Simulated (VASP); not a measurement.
# MoTe₂: band gap

MoTe₂, P6_3/mmc (no. 194), 6 atoms in the cell. TB-mBJ; PAW potentials Te, Mo_sv (PBE set).

## Input

INCAR.step1:
```
SYSTEM = Te2Mo
  ALGO = Normal
  EDIFF = 1E-5
  ENCUT = 800
  GGA = PE
  GGA_COMPAT = .FALSE.
  ISIF = 2
  ISMEAR = 0
  KPAR = 4
  LASPH = .TRUE.
  LCHARG = .FALSE.
  LREAL = .FALSE.
  LWAVE = .TRUE.
  NBANDS = 35
  NELM = 150
  PREC = Accurate
  SIGMA = 0.02
```

INCAR.step2, as INCAR.step1 but for:
```
- EDIFF = 1E-5
- GGA = PE
- ISIF = 2
- LWAVE = .TRUE.
- NELM = 150
+ EDIFF = 1E-7
+ ISIF = 0
+ ISTART = 1
+ LMIXTAU = .TRUE.
+ LWAVE = .FALSE.
+ METAGGA = MBJ
+ NELM = 300
```

KPOINTS:
```
Automatic mesh
0
Gamma
  10 10 4
  0 0 0
```

KPOINTS_OPT:
```
path GMKGALHA,LM,KH
4
line-mode
reciprocal
 0.0000000000  0.0000000000  0.0000000000  G
 0.5000000000  0.0000000000  0.0000000000  M

 0.5000000000  0.0000000000  0.0000000000  M
 0.3333333333  0.3333333333  0.0000000000  K

 0.3333333333  0.3333333333  0.0000000000  K
 0.0000000000  0.0000000000  0.0000000000  G

 0.0000000000  0.0000000000  0.0000000000  G
 0.0000000000  0.0000000000  0.5000000000  A

 0.0000000000  0.0000000000  0.5000000000  A
 0.5000000000  0.0000000000  0.5000000000  L

 0.5000000000  0.0000000000  0.5000000000  L
 0.3333333333  0.3333333333  0.5000000000  H

 0.3333333333  0.3333333333  0.5000000000  H
 0.0000000000  0.0000000000  0.5000000000  A

 0.5000000000  0.0000000000  0.5000000000  L
 0.5000000000  0.0000000000  0.0000000000  M

 0.3333333333  0.3333333333  0.0000000000  K
 0.3333333333  0.3333333333  0.5000000000  H
```

POSCAR:
```
Te2Mo
1.0
    3.5182000000      0.0000000000      0.0000000000
   -1.7591000000      3.0468505756      0.0000000000
    0.0000000000      0.0000000000     13.9736000000
Te Mo
4 2
Direct
    0.6666666667      0.3333333333      0.3790000000
    0.3333333333      0.6666666667      0.8790000000
    0.6666666667      0.3333333333      0.1210000000
    0.3333333333      0.6666666667      0.6210000000
    0.6666666667      0.3333333333      0.7500000000
    0.3333333333      0.6666666667      0.2500000000
```

Commands (each step's output is kept before the next begins):
```
cat potpaw_PBE.64/Te/POTCAR potpaw_PBE.64/Mo_sv/POTCAR > POTCAR
cp INCAR.step1 INCAR
mpirun -np 4 vasp_std > vasp.out
cp INCAR.step2 INCAR
mpirun -np 4 vasp_std > vasp.out
```

## Result

- Gap, path and mesh (eV): 0.81
- Direct gap, path and mesh (eV): 1.06
- Gap on the mesh (eV): 0.81
- c of the potential (pure number): 1.183

Limits: Spin-orbit coupling is left out, and with elements this heavy it changes the gap.

VASP 6.6.1 took 717 s on 4 cores (AMD EPYC 7R43 (Zen 3)), a shared host.
